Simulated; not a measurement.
An input:

```yaml
crystal:
  lattice:
    - [0.0, 2.835188153, 2.835188153]
    - [2.835188153, 0.0, 2.835188153]
    - [2.835188153, 2.835188153, 0.0]
  atoms:
    - { symbol: Re, position: [0.125, 0.125, 0.125] }
    - { symbol: Re, position: [0.875, 0.875, 0.875] }
hamiltonian:
  xc: revpbe
  pseudopotentials:
    kind: paw
    paw:
      Re: "pseudopotentials/Re.paw"
basis:
  ecutwfc: 420
  fft_grid_basis: typed
kpoints:
  mp_grid: { grid: [16, 16, 16], shift: [0, 0, 0] }
magnetization:
  spin_polarized: false
scf:
  occupations: { method: fermi_dirac, width: 0.1 }
output:
  write_density: true
  write_potential: true
  elf: true
  volumetric_format: npy
```

and its output:

```
Engine: dft, x86_64-unknown-linux-gnu
Pseudopotentials: kind: paw
Pseudopotential: Re, paw, valence charge 15, recommended cutoff 420 eV (normal) 
Functional definition: revPBE
  parameter kappa = 1.245
  parameter beta = 0.06672455060314922
  exchange = pbe_x(kappa = kappa, mu = beta*pi^2/3)
  correlation = pbe_c(beta = beta)
Crystal: 2 atoms, lattice volume = 45.580 Å³
Basis set: ecut = 420 eV, 893 PW (Γ)
Bands: 19, of which v1, the nominal top of the filled ones, is band 15 counted from 1 (14 counted from 0)
Symmetry: 48 space group operations
Space group: Fd-3m (ITA 227), of the structure as read, at distance tolerance 3.6e-5 Å
k-points: 145 of 4096
Non-local potential: Re, projectors of the file, l = 0: 3, l = 1: 2, l = 2: 2, l = 3: 1
PAW form: soft (Blöchl's): semilocal exchange-correlation on the pseudo side does not see the compensation charge
PAW frozen core: Re, regenerated for the run's functional, and the local potential with it (the file was generated under x = pbe(κ = 0.804, μ = 0.2195149727645171), c = pbe(β = 0.06672455060314922))
PAW one-centre angular grid: Re, 590 points (default); XC on 64 Gauss nodes
Initial density: superposition of atomic densities (neutral atoms: chi_scale 0, normalization atom), corrected by the library's trained network
Initial wavefunctions: pseudopotential atomic-orbital guess
Functional: x = revpbe(κ = 1.245, μ = 0.2195149727645171), c = pbe(β = 0.06672455060314922)
SCF iter   1: F=—  HF=-21751.450098 eV  |F-HF|=—  |Δ(HF+E_count)|=         —  Δρ=5.03e-3  dr2=5.04e-3  ethr=1.77e-3  ⟨swp⟩=5.0  Hψ=11516  notcnv=0
SCF iter   2: F=—  HF=-21751.451526 eV  |F-HF|=—  |Δ(HF+E_count)|=   1.43e-3  Δρ=3.10e-3  dr2=2.07e-3  ethr=1.68e-5  ⟨swp⟩=1.9  Hψ=4397  notcnv=0
SCF iter   3: F=—  HF=-21751.452399 eV  |F-HF|=—  |Δ(HF+E_count)|=   8.73e-4  Δρ=4.88e-4  dr2=1.48e-4  ethr=6.92e-6  ⟨swp⟩=2.3  Hψ=3675  notcnv=0
SCF iter   4: F=—  HF=-21751.452469 eV  |F-HF|=—  |Δ(HF+E_count)|=   7.01e-5  Δρ=1.81e-4  dr2=2.70e-5  ethr=4.95e-7  ⟨swp⟩=2.0  Hψ=3673  notcnv=0
SCF iter   5: F=—  HF=-21751.452483 eV  |F-HF|=—  |Δ(HF+E_count)|=   1.38e-5  Δρ=4.81e-5  dr2=7.81e-7  ethr=8.99e-8  ⟨swp⟩=2.0  Hψ=3781  notcnv=0
SCF iter   6: F=-21751.452484 eV  HF=-21751.452484 eV  |F-HF|=1.75e-8  |Δ(HF+E_count)|=   6.49e-7  Δρ=8.32e-6  dr2=2.45e-8  ethr=3.33e-10  ⟨swp⟩=4.0  Hψ=8637  notcnv=0
SCF 1 converged in 6 iterations: F = -21751.452484 eV  dr2 = 2.45e-8
SCF converged after 6 iterations
Free energy (F): -21751.452484 eV
Harris-Foulkes:  -21751.452484 eV  (|F-HF|=1.75e-8)
Internal energy: -21751.406759 eV  (E = F + TS)
E sigma→0 (E₀):  -21751.429621 eV
Entropy (-TS):   -0.045725 eV (-22.862 meV/atom)
Fermi energy:    13.818427 eV
--- Per-component energies (eV) ---
  E_band       = -432.418309
  E_kinetic    = 1075.255889
  E_local      = -2700.845622  (includes V_loc(G=0)·N_el)
  E_nonlocal   = 103.819446
  E_hartree    = 989.407955
  E_xc         = -803.204189
  E_vxc        = -600.539418  (∫ρ·V_xc dr)
  E_paw        = -17337.923227  (= ΣΔE_a)
  E_vpaw       = -288.930419  (= ΣTr[D̂ρ^β])
  E_aug_tail   = -0.000161  (compensation charges beyond the density's cutoff)
  E_ewald      = -3077.890255
  E_core_change = -0.026596  (= ΣΔE_core)
  E_smearing   = -0.045725  (= −TS)
  E_closure    = -0.000000  (closes the sum)
  Σ components = -21751.452484   (vs F -21751.452484, Δ=0.00e0)
--- Band table (eV; the first three rows and the last of 145) ---
  k-point 0: bands = ["-65.6732", "-65.3608", "-27.9225", "-27.9225", "-27.9225", "-27.0180", "-27.0180", "-27.0180", "7.0695", "10.8930", "10.8930", "11.6082", "11.6082", "11.6082", "14.4736", "14.4736", "14.4736", "17.8629", "17.8629"]
  k-point 1: bands = ["-65.6710", "-65.3631", "-27.9265", "-27.9265", "-27.9216", "-27.0193", "-27.0137", "-27.0137", "7.1405", "10.8479", "10.8479", "11.5969", "11.6846", "11.6846", "14.3730", "14.4606", "14.4606", "17.8538", "17.8538"]
  k-point 2: bands = ["-65.6645", "-65.3698", "-27.9379", "-27.9379", "-27.9192", "-27.0228", "-27.0016", "-27.0016", "7.3489", "10.7656", "10.7656", "11.5663", "11.8469", "11.8469", "14.1000", "14.4382", "14.4382", "17.8236", "17.8236"]
  k-point 144: bands = ["-65.5181", "-65.5181", "-28.1183", "-28.1183", "-27.4760", "-27.4760", "-26.8134", "-26.8134", "10.0569", "10.0569", "11.2605", "11.2605", "13.0067", "13.0067", "13.0169", "13.0169", "17.6105", "17.6105", "17.9173"]
```

Time and hardware: the run behind this (2 atoms in its input) took 2.8 s on 2 threads of Intel Xeon Platinum 8259CL (Skylake/Cascade Lake). The host was shared with other jobs. The program was a development build.
